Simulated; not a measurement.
## What a trial cell of Cr3Rh relaxes into

The calculation used DFT PBE, scalar-relativistic, plane waves, PAW.

The start puts Cr3Rh on the Cu3Au (L1_2) structure type (Pm-3m, No. 221), with Rh in place of Au, Cr in place of Cu, at a guessed volume.

The final relaxation ran on this input, with the default PAW datasets:

```yaml
crystal:
  lattice:
    - [3.6681728724, 0.0, 0.0]
    - [0.0, 3.6681728724, 0.0]
    - [0.0, 0.0, 3.6681728724]
  atoms:
    - { symbol: Cr, position: [0.0, 0.5, 0.5] }
    - { symbol: Cr, position: [0.5, 0.0, 0.5] }
    - { symbol: Cr, position: [0.5, 0.5, 0.0] }
    - { symbol: Rh, position: [0.0, 0.0, 0.0] }
basis:
  ecutwfc: 420
kpoints:
  mp_grid: { grid: [12, 12, 12] }
hamiltonian:
  xc: pbe
scf:
  occupations: { method: gaussian, width: 0.1 }
output:
  forces: true
  stress: true
  eigenvalues: true
relax:
  adjacent_minimum: "off"
  f_tol: 0.01
  max_steps: 80
  cell: { stress_tol: 0.05 }
```

Launched as:

```bash
dft run input.yaml --threads 1 --pin off --max-ram 2560MiB --backend cpu --events-out ev --progress --plain --runs-dir out
```

It took 35 s on 1 thread of Arm Neoverse V2, with other jobs on the host, peak memory 0.41 GiB.

The program printed at the end:

```
SCF converged after 8 iterations
Free energy (F): -16535.527000 eV
Harris-Foulkes:  -16535.527000 eV  (|F-HF|=7.28e-12)
Internal energy: -16535.497298 eV  (E = F + TS)
E sigma→0 (E₀):  -16535.512149 eV
Entropy (-TS):   -0.029702 eV (-7.425 meV/atom)
Fermi energy:    19.633908 eV
--- Per-component energies (eV) ---
  E_band       = -546.290461
  E_kinetic    = 1602.646134
  E_local      = -5190.959896  (includes V_loc(G=0)·N_el)
  E_nonlocal   = 589.025527
  E_hartree    = 2127.633713
  E_xc         = -642.148600
  E_vxc        = -814.761182  (∫ρ·V_xc dr)
  E_paw        = -7170.599699  (= ΣΔE_a)
  E_vpaw       = -987.510448  (= ΣTr[D̂ρ^β])
  E_aug_tail   = 0.001976  (compensation charges beyond the density's cutoff)
  E_ewald      = -7851.096453
  E_smearing   = -0.029702  (= −TS)
  E_closure    =  0.000000  (closes the sum)
  Σ components = -16535.527000   (vs F -16535.527000, Δ=0.00e0)
--- Forces (eV/Å), atoms counted from 1 ---
  atom   1  Cr     0.00000000     0.00000000     0.00000000
  atom   2  Cr     0.00000000     0.00000000     0.00000000
  atom   3  Cr     0.00000000     0.00000000     0.00000000
  atom   4  Rh     0.00000000     0.00000000     0.00000000
  max |Σ_I F_I| component: 2.59e-29 eV/Å
--- Stress (GPa, compression-positive) ---
        0.001231       0.000000       0.000000
        0.000000       0.001231       0.000000
        0.000000       0.000000       0.001231
  P = ⅓ Tr σ = 0.0012 GPa (0.012 kbar)
--- Relaxed structure (3 steps of the walk, 3 accepted, 1 SCFs on fresh bases) ---
  F+E_penalty+E_count = -16535.52700026 eV   max|allowed force component| = 1.870e-29 eV/Å   (the final SCF, on the basis selected at the relaxed cell)
  cell:  # Å, volume = 49.5502 Å³
    - [3.672952, 0.000000, 0.000000]
    - [0.000000, 3.672952, 0.0]
    - [0.0, 0.0, 3.672952]
  atoms:
    - { symbol: Cr, position: [0.000000, 0.5, 0.5] }
    - { symbol: Cr, position: [0.5, 0.000000, 0.5] }
    - { symbol: Cr, position: [0.5, 0.5, 0.000000] }
    - { symbol: Rh, position: [0.000000, 0.000000, 0.000000] }
```

Absolute energies hang on the potentials; compare differences alone.

The result has space group Pm-3m (No. 221). Cr is coordinated by 4 Rh at 2.60 Å and 8 Cr at 2.60 Å; Rh is coordinated by 12 Cr at 2.60 Å.

Against the elements it lies at 0.16 eV/atom. Energies over the elements count from the elements' standard structures at the same level, with no empirical corrections.

For metals, differences of a few meV/atom aren't resolved.

A later test with randomly moved atoms came back to it.